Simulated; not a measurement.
Input and command of a calculation (plane waves; scalar-relativistic PAW potentials unless the input names others):

```yaml
crystal:
  lattice:
    - [3.5831986468, 0.0, 0.0]
    - [-1.7915993234, 3.103141055, 0.0]
    - [0.0, 0.0, 32.0]
  atoms:
    - { symbol: Pt, position: [0.0, 0.0, 0.5] }
    - { symbol: Se, position: [0.3333333333, 0.6666666667, 0.5466518061] }
    - { symbol: Se, position: [0.3333333333, 0.6666666667, 0.4533481939] }
  periodic: [true, true, false]
basis:
  ecutwfc: 420
kpoints:
  mp_grid: { grid: [12, 12, 1] }
hamiltonian:
  xc: pbe
  dispersion: d3bjatm
  hubbard: { sites: [{ species: Pt, l: d, u_eff: 5.0 }], double_counting: amf }
scf:
  occupations: { method: gaussian, width: 0.1 }
output:
  forces: true
  eigenvalues: true
  stress: true
efield:
  axis: 3
  amplitude: -0.2
```

```bash
dft run input.yaml --threads 2 --pin off --max-ram 5120MiB --backend cpu --events-out ev --progress --plain --runs-dir out
```

Abridged log:
```
Pt: projections on atomic orbitals take those of the free atom [Kr 4d10 4f14] 5s2 5p6 5d9 6s1, of charge +0.00 (hamiltonian.pseudopotentials.projection_atoms); the dataset's partial waves leave at most 9.1e-5 of an orbital's norm unspanned inside its sphere
Se: projections on atomic orbitals take those of the free atom [Ar] 3d10 4s2 4p4, of charge +0.00 (hamiltonian.pseudopotentials.projection_atoms); the dataset's partial waves leave at most 2.3e-6 of an orbital's norm unspanned inside its sphere
Pseudopotentials: kind: paw
Pseudopotential: Pt, paw, valence charge 18, recommended cutoff 420 eV (normal)
Pseudopotential: Se, paw, valence charge 16, recommended cutoff 420 eV (normal)
Functional definition: PBE
Crystal: 3 atoms, lattice volume = 355.813 Å³
Basis set: ecut = 420 eV, 6833 PW (Γ), exchange–correlation on 48×48×432 points (8 copies of the dense FFT grid, shifted against one another)
Bands: 30, of which v1, the nominal top of the filled ones, is band 25 counted from 1 (24 counted from 0)
Symmetry: 6 space group operations
k-points: 19 of 144 (time reversal used)
Initial density: superposition of atomic densities (neutral atoms: chi_scale 0, normalization atom, screened)
Initial wavefunctions: pseudopotential atomic-orbital guess
Functional: x = pbe(κ = 0.804, μ = 0.21951497), c = pbe(β = 0.06672455)
SCF iter   1: F=—  HF=-23462.472087 eV  |F-HF|=—  |Δ(HF+E_count)|=         —  Δρ=2.96e-2  dr2=3.19e0  ethr=3.10e-3  p=-0.064 e·Å  V_vac-E_F(+/−)=3.31/5.75 eV  ⟨swp⟩=12.9  Hψ=3436  notcnv=0
efield: sawtooth ramp at fractional position 0.7812 (placed from the atoms, in the widest stretch of the axis that holds none; the zero of the levels goes with the place), width 0.4375; the density the first Hamiltonian is built on has a dipole p = -0.064 e·Å; `efield.dipole_correction` is off, so that where the cell repeats along the axis the dipole's images put a field D = -3.27e-2 V/Å through it; the planar-averaged density in the ramp window peaks in size at 8.7e-6 e/Å³
SCF iter   2: F=—  HF=-23462.218757 eV  |F-HF|=—  |Δ(HF+E_count)|=   2.53e-1  Δρ=1.02e-2  dr2=1.25e-1  ethr=3.10e-3  p=-0.070 e·Å  V_vac-E_F(+/−)=3.36/5.71 eV  ⟨swp⟩=3.0  Hψ=1503  notcnv=0  defer=10
SCF iter   3: F=—  HF=-23462.264522 eV  |F-HF|=—  |Δ(HF+E_count)|=   4.58e-2  Δρ=2.73e-3  dr2=1.16e-2  ethr=2.49e-4  p=-0.068 e·Å  V_vac-E_F(+/−)=3.43/5.81 eV  ⟨swp⟩=2.9  Hψ=1405  notcnv=0  defer=12
SCF iter   4: F=—  HF=-23462.281163 eV  |F-HF|=—  |Δ(HF+E_count)|=   1.66e-2  Δρ=9.42e-4  dr2=3.21e-3  ethr=2.32e-5  p=-0.067 e·Å  V_vac-E_F(+/−)=3.40/5.79 eV  ⟨swp⟩=3.0  Hψ=1283  notcnv=0  defer=12
SCF iter   5: F=—  HF=-23462.280589 eV  |F-HF|=—  |Δ(HF+E_count)|=   5.74e-4  Δρ=3.86e-4  dr2=4.65e-4  ethr=6.42e-6  p=-0.067 e·Å  V_vac-E_F(+/−)=3.40/5.80 eV  ⟨swp⟩=3.1  Hψ=1204  notcnv=0  defer=12
SCF iter   6: F=—  HF=-23462.280720 eV  |F-HF|=—  |Δ(HF+E_count)|=   1.32e-4  Δρ=9.76e-5  dr2=2.65e-5  ethr=9.29e-7  p=-0.067 e·Å  V_vac-E_F(+/−)=3.40/5.80 eV  ⟨swp⟩=3.1  Hψ=1234  notcnv=0  defer=12
SCF iter   7: F=—  HF=-23462.280851 eV  |F-HF|=—  |Δ(HF+E_count)|=   1.30e-4  Δρ=2.88e-5  dr2=2.07e-6  ethr=5.30e-8  p=-0.067 e·Å  V_vac-E_F(+/−)=3.40/5.80 eV  ⟨swp⟩=3.4  Hψ=1300  notcnv=0  defer=12
SCF iter   8: F=—  HF=-23462.280852 eV  |F-HF|=—  |Δ(HF+E_count)|=   1.01e-6  Δρ=1.47e-5  dr2=8.81e-7  ethr=4.14e-9  p=-0.067 e·Å  V_vac-E_F(+/−)=3.40/5.80 eV  ⟨swp⟩=3.0  Hψ=1168  notcnv=0  defer=12
SCF iter   9: F=-23462.280852 eV  HF=-23462.280852 eV  |F-HF|=2.65e-7  |Δ(HF+E_count)|=   3.68e-7  Δρ=4.86e-6  dr2=9.33e-8  ethr=2.00e-10  p=-0.067 e·Å  V_vac-E_F(+/−)=3.40/5.80 eV  ⟨swp⟩=15.2  Hψ=3804  notcnv=0
SCF 1 converged in 9 iterations: F = -23462.280852 eV  dr2 = 9.33e-8
SCF converged after 9 iterations
Free energy (F): -23462.280852 eV
Harris-Foulkes:  -23462.280852 eV  (|F-HF|=2.65e-7)
Internal energy: -23462.270506 eV  (E = F + TS)
E sigma→0 (E₀):  -23462.275679 eV
Entropy (-TS):   -0.010346 eV (-3.449 meV/atom)
Fermi energy:    -4.656277 eV
Dipole field:    D = -0.034137 V/Å  (p = -0.067126 e·Å, saw-weighted)
Work function:   not extracted (applied field tilts the vacuum); planar V_es + V_field profile in the machine report
Levels:          The Fermi level and band energies are counted from a zero that moves with the ramp; work functions are not
  E_disp       = -0.913450  (pairwise vdW)
DFT+U double counting: amf (around mean field; hamiltonian.hubbard.double_counting)
--- Forces (eV/Å), atoms counted from 1 ---
  atom   1  Pt     0.00000000     0.00000000    -0.02678833
  atom   2  Se     0.00000000     0.00000000     0.19376476
  atom   3  Se     0.00000000     0.00000000    -0.16697847
--- 2D stress c σ (N/m, compression-positive) ---
        0.116089       0.000000       0.000000
        0.000000       0.116089       0.000000
        0.000000       0.000000       0.000000
  P = ½ c Tr σ = 0.1161 N/m
Occupation matrices written to <dir>
```

Apart from outputs and empty bands, the input differs from a reference run on usual settings in hamiltonian.dispersion: "d3bj" → "d3bjatm"; hamiltonian.hubbard: not typed → {"sites": [{"species": "Pt", "l": "d", "u_eff": 5.0}], "double_counting": "amf"}. The reference, at the same geometry (not necessarily relaxed), gave largest force 0.041 eV/Å, no gap on the mesh. This run converged in 9 SCF iterations (reference: 8) with an energy at zero smearing 119 meV/atom below the reference's (the Hamiltonian itself differs), largest force 0.194 eV/Å, no gap on the mesh.

Time: 14 s on 2 threads of Intel(R) Xeon(R) Platinum 8259CL CPU @ 2.50GHz (Skylake/Cascade Lake), on a shared host, peak memory 0.72 GiB.